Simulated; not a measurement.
# RaBr2 (CdCl2 type): a single-point run

Wanted: a converged single-point run for RaBr2 (CdCl2 type), and a check of what comes out. The structure is shown as the input types it.

Computed with an electronic-structure code (DFT PBEsol, scalar-relativistic, plane waves, PAW, unless a step's input says otherwise).

4 further runs of the same task are left out: 4 set aside as unsound or not needed.

## Step 1: Starting point

Symmetry: R-3m, No. 166, trigonal system. The conventional cell has a = 5.058 Å, b = 5.058 Å, c = 27.188 Å, α = 90.00°, β = 90.00°, γ = 120.00°. Ra (site symmetry -3m) is surrounded by 6 Br at 3.28 Å. Around Br (site symmetry 3m) lie 3 Ra at 3.28 Å.

As a file:

```cif
data_structure
_symmetry_space_group_name_H-M 'P 1'
_symmetry_Int_Tables_number 1
_cell_length_a 9.5215
_cell_length_b 9.5215
_cell_length_c 9.5215
_cell_angle_alpha 30.806
_cell_angle_beta 30.806
_cell_angle_gamma 30.806
_cell_volume 200.79
loop_
_atom_site_label
_atom_site_type_symbol
_atom_site_fract_x
_atom_site_fract_y
_atom_site_fract_z
_atom_site_occupancy
Ra1 Ra 0.00000 0.00000 0.00000 1
Br1 Br 0.27841 0.27841 0.27841 1
Br2 Br 0.72159 0.72159 0.72159 1
```

## Step 2: The calculation

input.yaml

```yaml
crystal:
  lattice:
    - [2.528979139903, 1.460106787198, 9.0626201967]
    - [-2.528979139903, 1.460106787198, 9.0626201967]
    - [0.0, -2.920213574396, 9.0626201967]
  atoms:
    - { symbol: Ra, position: [0.0, 0.0, 0.0] }
    - { symbol: Br, position: [0.2784081649, 0.2784081649, 0.2784081649] }
    - { symbol: Br, position: [0.7215918351, 0.7215918351, 0.7215918351] }
basis:
  ecutwfc: 600
  ecutrho_ratio: 5
kpoints:
  mp_grid: { grid: [1, 1, 1] }
hamiltonian:
  xc: pbesol
scf:
  occupations: { method: gaussian, width: 0.05 }
  max_iter: 75
output:
  forces: true
  stress: true
```

On the command line:

```bash
$ dft run input.yaml --threads 4 --pin off --max-ram 4096MiB --backend cpu --events-out ev --progress --plain --runs-dir out
```

**Question.** How will this run end, and is anything wrong with its input?

The run converged and reported no error. That alone doesn't make the input a sound one.

Look at the input: kpoints.mp_grid.grid is [1, 1, 1]. One k-point can't sample the Brillouin zone of so small a cell.

To check: set kpoints.mp_grid.grid to [6, 6, 6].

Of two timed runs behind this (inputs of 3 atoms), the shorter needed 1.7 s of wall time and the longer 21 s, on 4 threads of Intel Xeon Platinum 8175M (Skylake/Cascade Lake). For example: PBEsol single point, 21 s. The hosts were shared, and the program was a development build.
